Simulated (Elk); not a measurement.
## W (bcc type) with the speed of light scaled

```xyz
1
Lattice="-1.5920 1.5920 1.5920 1.5920 -1.5920 1.5920 1.5920 1.5920 -1.5920" Properties=species:S:1:pos:R:3 pbc="T T T"
W     0.0000    0.0000    0.0000
```

The cell is held at a set volume and isn't relaxed, so it needn't be at zero pressure.

All numbers are PBE results (with spin–orbit coupling) from Elk 11.2.3 (with local patches), with a Γ-centred 17×17×17 k mesh, Fermi–Dirac smearing of 0.082 eV, R·Kmax = 7.5, lmax = 8, sphere radii W 2.48 bohr, no spin polarisation. Methods: all-electron APW+lo with Dirac cores.

Elk adds spin–orbit coupling in a second variation, which leaves splittings of heavy p states low (gaps of thallium halides came out 0.2 eV above those of Dirac's equation). Elk's basis wasn't converged run by run.

The speed of light is multiplied by the factor in the first column at a fixed cell: 100 is the non-relativistic limit, and factors under 1 make relativity stronger than in nature. Core levels are depths below the Fermi level (valence top where gapped); d and s states are counted within 12 eV under the Fermi level.

```csv
c/c0,"N(EF), interpolated DOS (states/eV/atom)",W 4s (eV),W 4p splitting (eV),centre of filled d (eV),filled s in the sphere (e),"sphere electrons − Z, W"
0.8,?,635.4,123.70,-3.06,?,-2.058
0.85,0.34,610.6,104.05,-3.06,0.46,-2.054
1,0.41,564.0,67.80,-3.02,?,-2.037
100,0.61,472.9,0.01,-2.97,0.29,-1.952
```

Q: What belongs in the row "0.8", column "filled s in the sphere (e)"?

A: 0.50.

Q: Give the missing entry: row "1", column "filled s in the sphere (e)".

A: 0.40.

Q: Give the missing entry: row "0.8", column "N(EF), interpolated DOS (states/eV/atom)".

A: 0.31.

Time and hardware: 4 timed runs behind this took 2.1 to 2.3 min of wall time each, on one thread of Arm Neoverse V1. Launch command: `OMP_NUM_THREADS=1 elk`. The hosts were shared, so the times are rough.
